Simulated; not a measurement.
# Relaxation of CdF2

Wanted: the geometry at rest of CdF2 (a known structure type filled with other elements, at an estimated volume), relaxing cell and atoms, and its electronic structure there.

Method: DFT, PBE, no spin polarisation, plane waves, PAW.

**1. The system as given**

Symmetry: P4_2/mnm, No. 136, tetragonal system. The conventional cell has a = 5.044 Å, b = 5.044 Å, c = 3.360 Å, α = 90.00°, β = 90.00°, γ = 90.00°. Cd (site symmetry mmm) is surrounded by 6 F at 2.16 to 2.19 Å. F (site symmetry m2m) is surrounded by 3 Cd at 2.16 to 2.19 Å.

Its coordinates follow in the input file.

It starts from an earlier solution of the starting cell (checkpoint.read).

**2. The walk to rest**

Contents of input.yaml:

```yaml
crystal:
  lattice:
    - [5.04405, 0.0, 0.0]
    - [0.0, 5.04405, 0.0]
    - [0.0, 0.0, 3.359769]
  atoms:
    - { symbol: Cd, position: [0.0, 0.0, 0.0] }
    - { symbol: Cd, position: [0.5, 0.5, 0.5] }
    - { symbol: F, position: [0.3024, 0.3024, 0.0] }
    - { symbol: F, position: [0.1976, 0.8024, 0.5] }
    - { symbol: F, position: [0.6976, 0.6976, 0.0] }
    - { symbol: F, position: [0.8024, 0.1976, 0.5] }
  symmetry: { tolerance: 0.0003 }
kpoints:
  mp_grid: { grid: [6, 6, 8], shift: [0, 0, 0] }
magnetization:
  spin_polarized: false
scf:
  occupations: { method: gaussian, width: 0.0831 }
  lower_state_search: "off"
hamiltonian:
  pseudopotentials: { kind: paw }
  xc: pbe
basis:
  ecutwfc: 420
  fft_grid_basis: typed
relax:
  max_steps: 80
  cell: { p_target: 0.0 }
output:
  forces: true
  stress: true
  eigenvalues: true
  bader: true
  populations: true
  elf: true
  write_potential: true
  volumetric_format: npy
  dos:
    e_range: [-12, 8]
    de: 0.05
    projected: { site_lists: { Cd: [Cd], F: [F] } }
  write_density: true
checkpoint:
  read: saved_state
```

Run with:

```bash
> dft run input.yaml --threads 2 --pin off --max-ram 3584MiB --backend cpu --events-out ev --progress --plain --runs-dir out
```

The program printed (excerpt; [...] marks lines left out):

```text
Warning: checkpoint.read: basis.xc_grid differs: saved 1, current 2 (points along each axis for each point of the dense box; where the key is left out runs that use forces, runs that use the stress, dielectric runs by a finite field, finite-displacement phonons, runs of [...]
Warning: RAYON_NUM_THREADS=2 ignored (pool sized by the plan → 2); use --threads N
[...]
Pseudopotentials: kind: paw
Pseudopotential: Cd, paw, valence charge 20, recommended cutoff 420 eV (normal), Cd.paw
Pseudopotential: F, paw, valence charge 7, recommended cutoff 420 eV (normal), F.paw
Functional definition: PBE
[...]
Crystal: 6 atoms, lattice volume = 85.481 Å³
Basis set: ecut = 420 eV, 1679 PW (Γ), exchange–correlation on 72×72×48 points (8 copies of the dense FFT grid, shifted against one another)
Bands: 41, of which v1, the nominal top of the filled ones, is band 34 counted from 1 (33 counted from 0)
Symmetry: 16 space group operations
Space group: P42/mnm (ITA 136), of the structure as read, at distance tolerance 1.3e-3 Å
k-points: 50 of 288
[...]
SCF iter   1: F=—  HF=-19743.953615 eV  |F-HF|=—  |Δ(HF+E_count)|=         —  Δρ=7.48e-4  dr2=3.66e-4  ethr=9.70e-7  ⟨swp⟩=3.0  Hψ=11804  notcnv=0
[...]
relax step   1: F+E_penalty+E_count = -19743.95414776 eV  Δ(F+E_penalty+E_count) = +0.000e0 eV  max|allowed force component| = 7.192e-3 eV/Å  Δτ_max = 0.0000 Å  P = +12.298 GPa  Ω = 85.481 Å³  (6 SCF iters, dr2 threshold 1.00e-7 eV, accepted)
[...]
relax step   4: F+E_penalty+E_count = -19744.26674947 eV  Δ(F+E_penalty+E_count) = +5.184e-5 eV  max|allowed force component| = 5.216e-4 eV/Å  Δτ_max = 0.0037 Å  P = +0.029 GPa  Ω = 94.671 Å³  energy of the carried Pulay correction = -3.219e-2 eV  (5 SCF iters, dr2 threshold 7.97e-8 eV, accepted)
[...]
relax step   5: F+E_penalty+E_count = -19744.26662413 eV  Δ(F+E_penalty+E_count) = +1.253e-4 eV  max|allowed force component| = 4.236e-4 eV/Å  Δτ_max = 0.0002 Å  P = +0.005 GPa  Ω = 94.719 Å³  energy of the carried Pulay correction = -3.237e-2 eV  (5 SCF iters, dr2 threshold 1.30e-8 eV, accepted)
[...]
SCF iter   6: F=—  HF=-19744.330405 eV  |F-HF|=—  |Δ(HF+E_count)|=   3.63e-9  Δρ=5.79e-7  dr2=4.31e-10  ethr=5.43e-12  ⟨swp⟩=2.0  Hψ=3150  notcnv=0
```

**3. The output, continued**

The log, continued:

```text
SCF iter   7: F=-19744.330405 eV  HF=-19744.330405 eV  |F-HF|=4.37e-11  |Δ(HF+E_count)|=  3.49e-10  Δρ=1.70e-7  dr2=4.03e-11  ethr=1.00e-12  ⟨swp⟩=5.1  Hψ=8464  notcnv=0
SCF 6 converged in 7 iterations: F = -19744.330405 eV  dr2 = 4.03e-11
relax step   6: F+E_penalty+E_count = -19744.33040491 eV  Δ(F+E_penalty+E_count) = -6.378e-2 eV  max|allowed force component| = 1.388e-3 eV/Å  Δτ_max = 0.0000 Å  P = +1.177 GPa  Ω = 94.719 Å³  stress off target by 1.44e0 GPa  SCF on the basis re-selected at this cell (its energy is not comparable with the rows above)  (7 SCF iters)
basis re-selected at this cell: Δ(F+E_penalty+E_count) = -6.378e-2 eV, ΔP = +1.172 GPa vs the last step (what re-selecting the basis moved, of the pressure what is left beyond the Pulay correction that the steps carried, after the strain that the cell walked since its last selection, with what the two solves' SCF thresholds leave and, on support functions, any second-order correction that the steps lacked; it is no measure of the basis error at this ecutwfc). This SCF's stress stands 1.44e0 GPa from its target on what of the cell is left free (relax.cell.stress_tol is 5.00e-2 GPa) and its largest allowed force component is 1.39e-3 eV/Å (relax.f_tol is 1.00e-2 eV/Å): not within both, so this SCF does not close the relaxation
Crystal: 6 atoms, lattice volume = 95.731 Å³
Basis set: ecut = 420 eV, 1899 PW (Γ), exchange–correlation on 72×72×48 points (8 copies of the dense FFT grid, shifted against one another)
iter 1 solved again at ethr=3.29e-6 eV; its pass at ethr=3.10e-3 eV (dr2=2.24e-3 eV) is discarded
SCF iter   1: F=—  HF=-19744.332041 eV  |F-HF|=—  |Δ(HF+E_count)|=         —  Δρ=1.29e-3  dr2=2.26e-3  ethr=3.29e-6  ⟨swp⟩=1.0  Hψ=8734  notcnv=0
preconditioner: auto → Resta (q_TF=auto, 2.577 Å⁻¹)  ε∞=4.1  [insulator: Δε(μ)=2.920 eV  Ē_g=15.442 eV  σ=0.083 eV  W_gap=1.00  n_scr=30 (ndim 8)  ℏωp=27.4 eV  f_vac=0.241  D(μ)=0.00/eV (n_scr^D=0)  ε∞_Penn≈4.1]
SCF iter   2: F=—  HF=-19744.331317 eV  |F-HF|=—  |Δ(HF+E_count)|=   7.24e-4  Δρ=6.92e-4  dr2=4.01e-4  ethr=3.29e-6  ⟨swp⟩=2.2  Hψ=2999  notcnv=0
SCF iter   3: F=—  HF=-19744.331503 eV  |F-HF|=—  |Δ(HF+E_count)|=   1.86e-4  Δρ=2.79e-4  dr2=1.01e-4  ethr=5.90e-7  ⟨swp⟩=2.9  Hψ=3446  notcnv=0
SCF iter   4: F=—  HF=-19744.331468 eV  |F-HF|=—  |Δ(HF+E_count)|=   3.47e-5  Δρ=8.93e-5  dr2=9.27e-6  ethr=1.49e-7  ⟨swp⟩=2.0  Hψ=2833  notcnv=0
SCF iter   5: F=—  HF=-19744.331468 eV  |F-HF|=—  |Δ(HF+E_count)|=   1.74e-7  Δρ=3.70e-5  dr2=1.22e-6  ethr=1.36e-8  ⟨swp⟩=2.1  Hψ=3031  notcnv=0
SCF iter   6: F=-19744.331469 eV  HF=-19744.331469 eV  |F-HF|=7.45e-8  |Δ(HF+E_count)|=   1.05e-6  Δρ=8.16e-6  dr2=5.12e-8  ethr=8.82e-10  ⟨swp⟩=8.6  Hψ=13333  notcnv=0
SCF 7 converged in 6 iterations: F = -19744.331469 eV  dr2 = 5.12e-8
relax step   7: F+E_penalty+E_count = -19744.33146920 eV  Δ(F+E_penalty+E_count) = -1.064e-3 eV  max|allowed force component| = 6.879e-6 eV/Å  Δτ_max = 0.0021 Å  P = +0.289 GPa  Ω = 95.731 Å³  energy of the carried Pulay correction = -3.659e-3 eV  (6 SCF iters, dr2 threshold 6.00e-7 eV, accepted)
Crystal: 6 atoms, lattice volume = 96.064 Å³
iter 1 solved again at ethr=5.00e-7 eV; its pass at ethr=3.10e-3 eV (dr2=3.40e-4 eV) is discarded
SCF iter   1: F=—  HF=-19744.330257 eV  |F-HF|=—  |Δ(HF+E_count)|=         —  Δρ=4.27e-4  dr2=2.45e-4  ethr=5.00e-7  ⟨swp⟩=2.2  Hψ=8617  notcnv=0
preconditioner: auto → Resta (q_TF=auto, 2.576 Å⁻¹)  ε∞=4.1  [insulator: Δε(μ)=2.918 eV  Ē_g=15.422 eV  σ=0.083 eV  W_gap=1.00  n_scr=30 (ndim 8)  ℏωp=27.3 eV  f_vac=0.241  D(μ)=0.00/eV (n_scr^D=0)  ε∞_Penn≈4.1]
SCF iter   2: F=—  HF=-19744.330534 eV  |F-HF|=—  |Δ(HF+E_count)|=   2.77e-4  Δρ=2.27e-4  dr2=4.36e-5  ethr=3.60e-7  ⟨swp⟩=2.0  Hψ=2995  notcnv=0
SCF iter   3: F=—  HF=-19744.330519 eV  |F-HF|=—  |Δ(HF+E_count)|=   1.57e-5  Δρ=9.17e-5  dr2=1.10e-5  ethr=6.41e-8  ⟨swp⟩=2.9  Hψ=3456  notcnv=0
SCF iter   4: F=—  HF=-19744.330515 eV  |F-HF|=—  |Δ(HF+E_count)|=   3.64e-6  Δρ=2.94e-5  dr2=1.04e-6  ethr=1.62e-8  ⟨swp⟩=2.0  Hψ=2821  notcnv=0
SCF iter   5: F=-19744.330515 eV  HF=-19744.330515 eV  |F-HF|=1.10e-7  |Δ(HF+E_count)|=   4.33e-8  Δρ=1.23e-5  dr2=1.36e-7  ethr=4.72e-10  ⟨swp⟩=8.6  Hψ=13297  notcnv=0
SCF 8 converged in 5 iterations: F = -19744.330515 eV  dr2 = 1.36e-7
relax step   8: F+E_penalty+E_count = -19744.33051514 eV  Δ(F+E_penalty+E_count) = +9.541e-4 eV  max|allowed force component| = 7.099e-4 eV/Å  Δτ_max = 0.0007 Å  P = +0.005 GPa  Ω = 96.064 Å³  energy of the carried Pulay correction = -4.932e-3 eV  (5 SCF iters, dr2 threshold 3.21e-7 eV, accepted)
iter 1 solved again at ethr=2.66e-7 eV; its pass at ethr=3.10e-3 eV (dr2=1.81e-4 eV) is discarded
SCF iter   1: F=—  HF=-19744.335184 eV  |F-HF|=—  |Δ(HF+E_count)|=         —  Δρ=1.65e-4  dr2=3.75e-6  ethr=2.66e-7  ⟨swp⟩=3.0  Hψ=12011  notcnv=0
preconditioner: auto → Resta (q_TF=auto, 2.576 Å⁻¹)  ε∞=4.1  [insulator: Δε(μ)=2.917 eV  Ē_g=15.425 eV  σ=0.083 eV  W_gap=1.00  n_scr=30 (ndim 8)  ℏωp=27.3 eV  f_vac=0.240  D(μ)=0.00/eV (n_scr^D=0)  ε∞_Penn≈4.1]
SCF iter   2: F=—  HF=-19744.335586 eV  |F-HF|=—  |Δ(HF+E_count)|=   4.01e-4  Δρ=7.22e-5  dr2=1.10e-6  ethr=5.51e-9  ⟨swp⟩=2.0  Hψ=3350  notcnv=0
SCF iter   3: F=—  HF=-19744.335599 eV  |F-HF|=—  |Δ(HF+E_count)|=   1.34e-5  Δρ=3.21e-5  dr2=1.56e-7  ethr=1.62e-9  ⟨swp⟩=1.4  Hψ=2080  notcnv=0
SCF iter   4: F=—  HF=-19744.335602 eV  |F-HF|=—  |Δ(HF+E_count)|=   2.57e-6  Δρ=1.91e-6  dr2=5.53e-9  ethr=2.29e-10  ⟨swp⟩=2.0  Hψ=3350  notcnv=0
SCF iter   5: F=—  HF=-19744.335602 eV  |F-HF|=—  |Δ(HF+E_count)|=   7.45e-9  Δρ=1.22e-6  dr2=1.31e-9  ethr=8.13e-12  ⟨swp⟩=2.2  Hψ=3326  notcnv=0
SCF iter   6: F=—  HF=-19744.335602 eV  |F-HF|=—  |Δ(HF+E_count)|=  9.09e-10  Δρ=2.99e-7  dr2=6.14e-11  ethr=1.93e-12  ⟨swp⟩=2.0  Hψ=3330  notcnv=0
SCF iter   7: F=-19744.335602 eV  HF=-19744.335602 eV  |F-HF|=0.00e0  |Δ(HF+E_count)|=  5.82e-11  Δρ=3.97e-8  dr2=1.42e-12  ethr=1.00e-12  ⟨swp⟩=5.0  Hψ=8046  notcnv=0
SCF 9 converged in 7 iterations: F = -19744.335602 eV  dr2 = 1.42e-12
relax step   9: F+E_penalty+E_count = -19744.33560173 eV  Δ(F+E_penalty+E_count) = -5.087e-3 eV  max|allowed force component| = 6.266e-4 eV/Å  Δτ_max = 0.0000 Å  P = +0.028 GPa  Ω = 96.064 Å³  stress off target by 3.08e-2 GPa  SCF on the basis re-selected at this cell (its energy is not comparable with the rows above)  (7 SCF iters)
basis re-selected at this cell: Δ(F+E_penalty+E_count) = -5.087e-3 eV, ΔP = +0.023 GPa vs the last step (what re-selecting the basis moved, of the pressure what is left beyond the Pulay correction that the steps carried, after the strain that the cell walked since its last selection, with what the two solves' SCF thresholds leave and, on support functions, any second-order correction that the steps lacked; it is no measure of the basis error at this ecutwfc). This SCF's stress stands 3.08e-2 GPa from its target on what of the cell is left free (relax.cell.stress_tol is 5.00e-2 GPa) and its largest allowed force component is 6.27e-4 eV/Å (relax.f_tol is 1.00e-2 eV/Å): within both
SCF converged after 7 iterations
Free energy (F): -19744.335602 eV
Harris-Foulkes:  -19744.335602 eV  (|F-HF|=0.00e0)
Internal energy: -19744.335602 eV  (E = F + TS)
E sigma→0 (E₀):  -19744.335602 eV
Fermi energy:    5.199575 eV
--- Per-component energies (eV) ---
  E_band       = -1148.921639
  E_kinetic    = 1833.088081
  E_local      = -9765.775725  (includes V_loc(G=0)·N_el)
  E_nonlocal   = 367.838572
  E_hartree    = 4309.177595
  E_xc         = -669.125711
  E_vxc        = -847.443237  (∫ρ·V_xc dr)
  E_paw        = -8975.104274  (= ΣΔE_a)
  E_vpaw       = -1354.992777  (= ΣTr[D̂ρ^β])
  E_aug_tail   = 0.008294  (compensation charges beyond the density's cutoff)
  E_ewald      = -6844.442433
  E_smearing   = -0.000000  (= −TS)
  E_closure    = -0.000000  (closes the sum)
  Σ components = -19744.335602   (vs F -19744.335602, Δ=0.00e0)
--- Forces (eV/Å), atoms counted from 1 ---
  atom   1  Cd    -0.00000000    -0.00000000     0.00000000
  atom   2  Cd     0.00000000    -0.00000000     0.00000000
  atom   3  F      0.00062656     0.00062656    -0.00000000
  atom   4  F     -0.00062656     0.00062656    -0.00000000
  atom   5  F     -0.00062656    -0.00062656     0.00000000
  atom   6  F      0.00062656    -0.00062656     0.00000000
  max |Σ_I F_I| component: 4.34e-19 eV/Å
--- Stress (GPa, compression-positive) ---
        0.026236      -0.000000       0.000000
       -0.000000       0.026236       0.000000
        0.000000       0.000000       0.030838
  P = ⅓ Tr σ = 0.0278 GPa (0.278 kbar)
--- Band table (eV; the first three rows and the last of 50) ---
  k-point 0: bands = ["-94.8299", "-94.8298", "-55.9643", "-55.9643", "-55.9254", "-55.9254", "-55.9199", "-55.9196", "-16.6721", "-16.3742", "-16.3041", "-16.3041", "-2.1186", "-1.7299", "-1.6242", "-1.6242", "-1.2741", "-0.8424", "-0.7874", "-0.7432", "-0.7432", "-0.5331", "0.7300", "1.5868", "1.6538", "1.6538", "2.3316", "2.4965", "2.7987", "2.7987", "3.0830", "3.5216", "3.5216", "3.7411", "6.6580", "11.7588", "12.6207", "12.6207", "15.8437", "16.7889", "17.1785"]
  k-point 1: bands = ["-94.8299", "-94.8298", "-55.9642", "-55.9642", "-55.9253", "-55.9253", "-55.9204", "-55.9201", "-16.6487", "-16.3728", "-16.3077", "-16.3077", "-2.0575", "-1.6466", "-1.5710", "-1.5710", "-1.2395", "-0.8524", "-0.7889", "-0.7842", "-0.7842", "-0.5889", "0.5764", "1.7212", "1.7212", "1.7389", "2.0844", "2.4999", "2.7910", "2.7910", "3.0410", "3.3580", "3.3580", "3.6372", "7.0873", "11.8151", "12.9360", "12.9360", "15.9249", "16.6184", "16.9092"]
  k-point 2: bands = ["-94.8298", "-94.8298", "-55.9641", "-55.9641", "-55.9253", "-55.9253", "-55.9216", "-55.9214", "-16.5871", "-16.3746", "-16.3165", "-16.3165", "-1.9010", "-1.4787", "-1.4259", "-1.4259", "-1.1468", "-0.8788", "-0.8788", "-0.8665", "-0.8001", "-0.6911", "0.3547", "1.5771", "1.8497", "1.8497", "1.9970", "2.5159", "2.7175", "2.7175", "2.9289", "3.0561", "3.0561", "3.3365", "8.1257", "11.8798", "13.7466", "13.7466", "15.6137", "15.8646", "16.1775"]
  k-point 49: bands = ["-94.8298", "-94.8298", "-55.9639", "-55.9639", "-55.9252", "-55.9252", "-55.9233", "-55.9233", "-16.4230", "-16.4230", "-16.3424", "-16.3424", "-1.4538", "-1.4538", "-1.1958", "-1.1958", "-1.0323", "-1.0323", "-0.8662", "-0.8662", "-0.7749", "-0.7749", "0.2208", "0.2208", "1.5883", "1.5883", "2.6516", "2.6516", "2.8217", "2.8217", "2.8533", "2.8533", "3.0343", "3.0343", "10.9478", "10.9478", "14.1647", "14.1647", "14.4442", "14.4442", "14.6811"]
--- Relaxed structure (7 steps of the walk, 7 accepted, 2 SCFs on fresh bases) ---
  F+E_penalty+E_count = -19744.33560173 eV   max|allowed force component| = 6.266e-4 eV/Å   (the final SCF, on the basis selected at the relaxed cell)
  cell:  # Å, volume = 96.0641 Å³
    - [5.200732700417137, -1.543696242652834e-33, -8.407524206693717e-34]
    - [-2.425808381311596e-33, 5.200732700417137, -9.648101516580212e-35]
    - [-4.865682855015119e-34, -6.426461352337741e-35, 3.5516660794799026]
  atoms:
    - { symbol: Cd, position: [3.0898595829698578e-19, -1.3434172099868957e-20, -4.567857429737389e-34] }
    - { symbol: Cd, position: [0.5, 0.5, 0.5] }
    - { symbol: F, position: [0.306763628336155, 0.306763628336155, 2.1583045807448466e-34] }
    - { symbol: F, position: [0.19323637166384494, 0.8067636283361552, 0.5] }
    - { symbol: F, position: [0.6932363716638449, 0.6932363716638449, 2.4807338427734634e-34] }
    - { symbol: F, position: [0.8067636283361552, 0.19323637166384494, 0.5] }
--- Löwdin populations: 6 sites ---
  site symbol       q [e]
     0     Cd     18.4383
     1     Cd     18.4383
     2      F      7.7126
     3      F      7.7126
     4      F      7.7126
     5      F      7.7126
  spilling = 0.004015 (of n_electrons = 68.000000)
--- Bader charges: 6 sites ---
  site symbol  charge [e]  shift [e]
     0     Cd      1.4645     0.0023
     1     Cd      1.4645     0.0023
     2      F     -0.7323     0.0011
     3      F     -0.7323     0.0011
     4      F     -0.7323     0.0011
     5      F     -0.7323     0.0011
  estimated error of the sums over rays = 1.9e-4 e
```

It took 37 s on 2 threads of Intel Xeon 6975P-C (Granite Rapids), shared host; peak memory 0.49 GiB.

Step by step:

| step | energy from step 1 (eV/cell) | largest force component (eV/Å) | pressure (GPa) | volume (Å³) |
| --- | --- | --- | --- | --- |
| 1 | 0.0000 | 0.0072 | 12.30 | 85.48 |
| 2 | -0.3125 | 0.0287 | 0.85 | 93.86 |
| 3 | -0.3127 | 0.0179 | 0.09 | 94.57 |
| 4 | -0.3126 | 0.0005 | 0.03 | 94.67 |
| 5 | -0.3125 | 0.0004 | 0.01 | 94.72 |
| 6 | -0.3763 | 0.0014 | 1.18 | 94.72 |
| 7 | -0.3773 | 0.0000 | 0.29 | 95.73 |
| 8 | -0.3764 | 0.0007 | 0.00 | 96.06 |
| 9 | -0.3815 | 0.0006 | 0.03 | 96.06 |

Step 1 is the start. Steps 6, 9 repeat the geometry before on a plane-wave basis chosen anew for that cell, so the energy can jump there without any move; the table keeps such jumps.

| input's cell | before | after | change |
| --- | --- | --- | --- |
| a (Å) | 5.044 | 5.201 | +3.1 % |
| b (Å) | 5.044 | 5.201 | +3.1 % |
| c (Å) | 3.360 | 3.552 | +5.7 % |
| volume (Å³/atom) | 14.25 | 16.01 | +12.4 % |

The largest move, 0.03 Å, apart from the change of the cell, is shared by several atoms, F4 among them.

**4. States by energy**

States per cell by energy window, from dos.tsv and pdos.tsv (tetrahedra; eV from the Fermi level):

| from | to | total | Cd s | Cd d | F p |
| --- | --- | --- | --- | --- | --- |
| -8.0 | -7.0 | 0.57 | 0.01 | 0.41 | 0.14 |
| -7.0 | -6.0 | 15.44 | 0.07 | 13.34 | 1.98 |
| -6.0 | -5.0 | 4.00 | 0.01 | 3.88 | 0.11 |
| -5.0 | -4.0 | 3.14 | 0.42 | 0.38 | 2.28 |
| -4.0 | -3.0 | 6.00 | 0.13 | 0.40 | 5.34 |
| -3.0 | -2.0 | 11.02 | 0.06 | 0.78 | 10.08 |
| -2.0 | -1.0 | 3.85 | 0.01 | 0.73 | 3.08 |
| -1.0 | 0.0 | 0.00 | 0.00 | 0.00 | 0.00 |
| 0.0 | 1.0 | 0.00 | 0.00 | 0.00 | 0.00 |
| 1.0 | 2.0 | 0.03 | 0.02 | 0.00 | 0.00 |
| 2.0 | 3.0 | 0.26 | 0.20 | 0.00 | 0.03 |
| 3.0 | 4.0 | 0.56 | 0.42 | 0.00 | 0.09 |
| 4.0 | 5.0 | 1.11 | 0.82 | 0.00 | 0.19 |

On the mesh the valence top lies at -1.46 eV and the conduction bottom at 1.46 eV on this scale.

**5. Atomic charges**

Gathered by element (positive charge: electrons given up): Löwdin charges also hold the electrons that the projection spills.

| element | atoms | Bader charge (e) | Bader volume (Å³) | Löwdin charge (e) |
| --- | --- | --- | --- | --- |
| Cd | 2 | +1.46 | 15.5 | +1.56 |
| F | 4 | -0.73 | 16.3 | -0.71 |

Löwdin charges rest on a small set of atomic orbitals that misses 0.4 % of the electrons, so they need not add up to the cell's charge and can differ from Bader's even in sign.

**6. Real-space fields**

Maps in the plane spanned by a and b at height 0.000 along c (axes of the input's cell), one cell: a runs left to right (16 points from zero), b bottom to top (16 points), 90° apart. Near the nuclei they are pseudo-fields.

Valence density. Values in e/Å³, 16 rows by 16 columns:
```
17.10 11.00  2.89  0.45  0.09  0.03  0.01  0.01  0.02  0.03  0.06  0.09  0.14  0.47  2.91 11.00
 4.50  2.89  0.86  0.21  0.06  0.02  0.01  0.02  0.04  0.10  0.22  0.32  0.31  0.33  0.89  2.91
 0.61  0.45  0.21  0.09  0.04  0.02  0.02  0.03  0.10  0.34  1.05  1.79  1.26  0.54  0.33  0.47
 0.12  0.09  0.06  0.04  0.02  0.02  0.02  0.05  0.18  0.91  4.53  8.99  5.42  1.26  0.31  0.14
 0.04  0.03  0.02  0.02  0.02  0.02  0.02  0.06  0.23  1.27  7.17 13.90  8.99  1.79  0.32  0.09
 0.02  0.01  0.01  0.02  0.02  0.02  0.03  0.06  0.19  0.80  3.49  7.17  4.53  1.05  0.22  0.06
 0.01  0.01  0.02  0.03  0.05  0.06  0.06  0.07  0.12  0.31  0.80  1.27  0.91  0.34  0.10  0.03
 0.01  0.02  0.04  0.10  0.18  0.23  0.19  0.12  0.09  0.12  0.19  0.23  0.18  0.10  0.04  0.02
 0.01  0.03  0.10  0.34  0.91  1.27  0.80  0.31  0.12  0.07  0.06  0.06  0.05  0.03  0.02  0.01
 0.02  0.06  0.22  1.05  4.53  7.17  3.49  0.80  0.19  0.06  0.03  0.02  0.02  0.02  0.01  0.01
 0.04  0.09  0.32  1.79  8.99 13.90  7.17  1.27  0.23  0.06  0.02  0.02  0.02  0.02  0.02  0.03
 0.12  0.14  0.31  1.26  5.42  8.99  4.53  0.91  0.18  0.05  0.02  0.02  0.02  0.04  0.06  0.09
 0.61  0.47  0.33  0.54  1.26  1.79  1.05  0.34  0.10  0.03  0.02  0.02  0.04  0.09  0.21  0.45
 4.50  2.91  0.89  0.33  0.31  0.32  0.22  0.10  0.04  0.02  0.01  0.02  0.06  0.21  0.86  2.89
17.10 11.00  2.91  0.47  0.14  0.09  0.06  0.03  0.02  0.01  0.01  0.03  0.09  0.45  2.89 11.00
26.60 17.10  4.50  0.61  0.12  0.04  0.02  0.01  0.01  0.01  0.02  0.04  0.12  0.61  4.50 17.10
```

ELF. Ten even steps from '0' (0.00) to '9' (0.92):
```
8642000000110146
5431000014553024
2210000037888401
0000000058878830
0000000058747851
0000000037878851
0000000004788740
0013553000355310
0047887400000000
0158878730000000
0158747850000000
0038878850000000
2104888730000012
5420355410000134
8641011000000246
9852000000000258
```

Atoms within 0.2 Å of the plane, in fractions of a and b: Cd at (0.00, 1.00), F at (0.31, 0.31), F at (0.69, 0.69).

**7. What came out**

| quantity | value |
| --- | --- |
| moves | 6 |
| energy gained | 52.1 meV/atom |
| largest move | 0.03 Å (F) |
| space group (0.01 Å), before / after | P4_2/mnm / P4_2/mnm |
| cell | a = 5.201 Å, b = 5.201 Å, c = 3.552 Å, α = 90.00°, β = 90.00°, γ = 90.00° |
| volume | 16.01 Å³/atom (+12.4 %) |
| pressure at the end | 0.03 GPa |
| formation energy (elements from separate runs) | -2.18 eV/atom |
| gap (mesh) | 2.92 eV, direct |
| Bader charges | Cd +1.46, F -0.73 e |

**Reading.** The volume grew by 12.4 %, and the largest move of an atom is 0.03 Å apart from the change of the cell; the energy fell by 52.1 meV per atom. The run held to 16 symmetry operations, so a lower structure without them is not ruled out. The levels show a gap of 2.92 eV, direct at the points sampled; within 0.7 eV of the edges the states project mainly on F p (83 %) and Cd d (16 %) below and Cd s (80 %) above. A semilocal functional usually gives too small a gap. By Bader's partition Cd gives up most (+1.46 e) and F takes most (-0.73 e). Against the elements' reference phases (Cd hcp, F2 molecule; separate runs with the same functional) the formation energy is -2.18 eV per atom, so it is bound against them, though other compounds may compete.
